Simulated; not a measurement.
Input, command and steps of a relaxation.

```yaml
crystal:
  lattice:
    - [3.5787623031, 0.0, 0.0]
    - [0.2184795579, 3.8751823086, 0.0]
    - [-0.0682678181, 1.1005198454, 4.4394055722]
  atoms:
    - { symbol: Li, position: [0.8041097672, 0.5681700605, 0.9324423173] }
    - { symbol: Al, position: [0.9983276775, 0.1718020303, 0.3442974863] }
    - { symbol: H, position: [0.3973003531, 0.0617573915, 0.018529754] }
    - { symbol: H, position: [0.1167155541, 0.3998225352, 0.6252514975] }
    - { symbol: H, position: [0.2497321505, 0.528020507, 0.4510499488] }
    - { symbol: H, position: [0.1497625175, 0.3105638503, 0.8869355139] }
basis:
  ecutwfc: 420
kpoints:
  mp_grid: { grid: [6, 4, 4] }
hamiltonian:
  xc: pbe
scf:
  occupations: { method: gaussian, width: 0.1 }
  lower_state_search: "off"
output:
  forces: true
  stress: true
  eigenvalues: true
relax:
  adjacent_minimum: "off"
  f_tol: 0.04
  max_steps: 70
  cell: { stress_tol: 0.4 }
```

```bash
dft run input.yaml --threads 1 --pin off --max-ram 2560MiB --backend cpu --events-out ev --progress --plain --runs-dir out
```

The calculation used DFT PBE, scalar-relativistic, plane waves, PAW.

Of 35 frames 10 are shown, positions in Å and forces in eV/Å; the SCF threshold varies from step to step. Steps run on the plane waves of an earlier cell, with a Pulay correction in the pressure. The basis is chosen afresh for the last frame, the zero of the energies, and at times for earlier ones too; energy and pressure can step there, also at an unchanged geometry. Here that happened at steps 27 (-9 meV/atom, 0.5 GPa), 35 (-4 meV/atom, 0.0 GPa); frames between the last choice of the basis and such a step carry an error that grows, as the cell changes, to that size. The end is built of layers, and without a dispersion correction their distances are poorly fixed.

```xyz
6
Lattice="3.5788 0.0000 0.0000 0.2185 3.8752 0.0000 -0.0683 1.1005 4.4394" Properties=species:S:1:pos:R:3:forces:R:3 pbc="T T T" step=1 free_energy_over_end_meV_per_atom=687.28 pressure_GPa=3.56
Li    2.9382    3.2279    4.1395   -1.7132    1.9006   -1.6002
Al    3.5868    1.0447    1.5285    0.5595   -1.9668    0.6096
H     1.4341    0.2597    0.0823    0.3581   -0.0282    0.3438
H     0.4624    2.2375    2.7757    0.4348    0.7544    1.2463
H     0.9783    2.5426    2.0024    0.0210    0.1262   -0.5153
H     0.5433    2.1796    3.9375    0.3398   -0.7862   -0.0841
6
Lattice="3.2912 -0.0600 0.1411 0.1359 3.7925 -0.1478 0.0938 0.9000 4.5434" Properties=species:S:1:pos:R:3:forces:R:3 pbc="T T T" step=5 free_energy_over_end_meV_per_atom=252.31 pressure_GPa=0.47
Li    2.3780    3.2438    4.1824   -0.2780    0.0421   -0.0890
Al    3.6551    0.4757    1.6410    0.1327   -0.2864    0.6504
H     1.6859    0.1565    0.5059    0.3608    0.2613   -0.3931
H     0.5565    2.2203    3.1120   -0.2665    0.1388    0.9156
H     0.8339    2.3752    1.5203   -0.2195   -0.3345   -0.2393
H     0.4124    2.0354    3.9247    0.2708    0.1784   -0.8446
6
Lattice="2.7520 -0.1081 0.1410 0.0509 3.8845 -0.0725 0.0892 1.0142 4.9778" Properties=species:S:1:pos:R:3:forces:R:3 pbc="T T T" step=9 free_energy_over_end_meV_per_atom=118.47 pressure_GPa=-1.30
Li    1.7337    3.4358    4.7767    0.0034   -0.0859    0.2360
Al    3.4434    0.2442    2.1192    0.0402    0.1705   -0.4695
H     1.6356    0.2823    0.4910   -0.1932   -0.0860    0.0768
H     0.2965    2.6925    3.5663    0.0265   -0.7220    0.6106
H     0.5144    2.2018    1.3746    0.0609    0.0095    0.1726
H     0.2453    2.0792    4.1274    0.0622    0.7138   -0.6263
6
Lattice="2.7308 -0.0920 -0.0290 0.0671 3.7973 -0.1477 -0.1163 0.9146 5.2061" Properties=species:S:1:pos:R:3:forces:R:3 pbc="T T T" step=12 free_energy_over_end_meV_per_atom=80.39 pressure_GPa=0.55
Li    1.6128    3.0695    5.1853    0.0907    0.0370    0.1541
Al    3.4056    0.2689    1.8929    0.1412   -0.0432   -0.2631
H     1.3432    0.2090    0.2692   -0.2166   -0.0757    0.0680
H     0.1253    2.7165    3.7278   -0.0317    0.0739   -0.0981
H     0.5077    2.1415    1.3476    0.0087    0.0296    0.1334
H     0.1801    2.0721    4.1615    0.0077   -0.0218    0.0060
6
Lattice="2.7156 -0.0967 -0.0722 0.0610 3.7356 -0.2403 -0.1711 0.7942 5.7326" Properties=species:S:1:pos:R:3:forces:R:3 pbc="T T T" step=16 free_energy_over_end_meV_per_atom=52.90 pressure_GPa=0.45
Li    1.7869    2.8393    5.9108    0.1189    0.0368   -0.0447
Al    3.4876    0.1217    1.8584   -0.0433    0.0743    0.1722
H     0.8636    0.0496    0.2051    0.0048   -0.0691   -0.0207
H    -0.0293    2.7971    4.0578    0.0659   -0.3459    0.1354
H     0.7283    2.0282    1.5557   -0.0249   -0.0235   -0.0987
H     0.1055    2.1102    4.4055   -0.1212    0.3274   -0.1437
6
Lattice="2.7376 -0.0512 0.0723 0.1116 3.9920 -0.1651 0.0217 0.9414 5.8587" Properties=species:S:1:pos:R:3:forces:R:3 pbc="T T T" step=20 free_energy_over_end_meV_per_atom=37.65 pressure_GPa=0.42
Li    2.4245    3.6195    6.2003   -0.0430   -0.3040    0.0683
Al    3.6492    0.3375    2.0227    0.0073    0.0272    0.0085
H     0.9328   -0.0862    0.2537    0.0506    0.0942    0.1160
H    -0.1704    2.8705    4.2169    0.0143   -0.0726    0.0675
H     0.9738    2.0453    1.5542   -0.0054    0.1729   -0.1592
H    -0.0763    2.2859    4.7025   -0.0237    0.0824   -0.1011
6
Lattice="2.7365 -0.0500 0.0915 0.1129 4.6419 -0.2017 0.0459 1.0827 5.3214" Properties=species:S:1:pos:R:3:forces:R:3 pbc="T T T" step=24 free_energy_over_end_meV_per_atom=16.00 pressure_GPa=-0.02
Li    2.4822    4.2348    5.7260   -0.0151   -0.0691    0.0427
Al    3.6899    0.5800    1.9179    0.0058   -0.0396    0.0787
H     0.9851   -0.2262    0.3293    0.0055    0.0410   -0.0186
H    -0.2003    3.3470    3.7836    0.0074    0.0292   -0.0706
H     1.0111    2.1718    1.1640    0.0052    0.0602   -0.0459
H    -0.1557    2.7549    4.2560   -0.0088   -0.0218    0.0136
6
Lattice="2.7372 -0.0534 0.0668 0.1093 4.6190 -0.1922 0.0143 1.0888 5.2830" Properties=species:S:1:pos:R:3:forces:R:3 pbc="T T T" step=27 free_energy_over_end_meV_per_atom=5.80 pressure_GPa=0.46
Li    2.4435    4.2076    5.6779   -0.0031   -0.0060    0.0077
Al    3.7030    0.5737    1.9048    0.0024    0.0142   -0.0025
H     0.9838   -0.2085    0.3288    0.0006    0.0005   -0.0047
H    -0.2296    3.3350    3.7227    0.0002    0.0478   -0.0370
H     1.0155    2.1724    1.1662    0.0048   -0.0101    0.0065
H    -0.2126    2.7461    4.2037   -0.0048   -0.0463    0.0300
6
Lattice="2.7380 -0.0543 0.0876 0.1084 4.7603 -0.3273 0.0398 0.9727 5.9038" Properties=species:S:1:pos:R:3:forces:R:3 pbc="T T T" step=31 free_energy_over_end_meV_per_atom=3.47 pressure_GPa=0.07
Li    2.4857    4.0644    6.4135   -0.0065    0.0042   -0.0001
Al    3.7089    0.5427    2.0299    0.0100    0.0098    0.0324
H     1.0005   -0.4031    0.5460   -0.0015    0.0259   -0.0200
H    -0.2207    3.5667    4.1777    0.0030    0.1121   -0.0440
H     1.0341    2.0500    1.0858   -0.0039   -0.0405   -0.0257
H    -0.2215    2.9132    4.5548   -0.0013   -0.1116    0.0574
6
Lattice="2.7363 -0.0557 0.0800 0.1067 4.8102 -0.3461 0.0299 0.9660 5.9766" Properties=species:S:1:pos:R:3:forces:R:3 pbc="T T T" step=35 free_energy_over_end_meV_per_atom=0.00 pressure_GPa=0.05
Li    2.4627    4.0512    6.5047    0.0019   -0.0050   -0.0039
Al    3.7089    0.5557    2.0388    0.0005    0.0000    0.0095
H     0.9908   -0.4615    0.6224   -0.0032   -0.0014   -0.0032
H    -0.2157    3.6852    4.2614   -0.0008    0.0083   -0.0064
H     1.0275    1.9784    0.9725    0.0015    0.0028   -0.0018
H    -0.2274    3.0010    4.5860    0.0001   -0.0048    0.0057
```

The start is a random arrangement. At the end the space group is P1 (tolerance 0.05 Å).

Time: 100 s on 1 thread of Intel(R) Xeon(R) Platinum 8375C CPU @ 2.90GHz (Ice Lake), with other jobs on the host, peak memory 0.45 GiB.

The k mesh is coarse.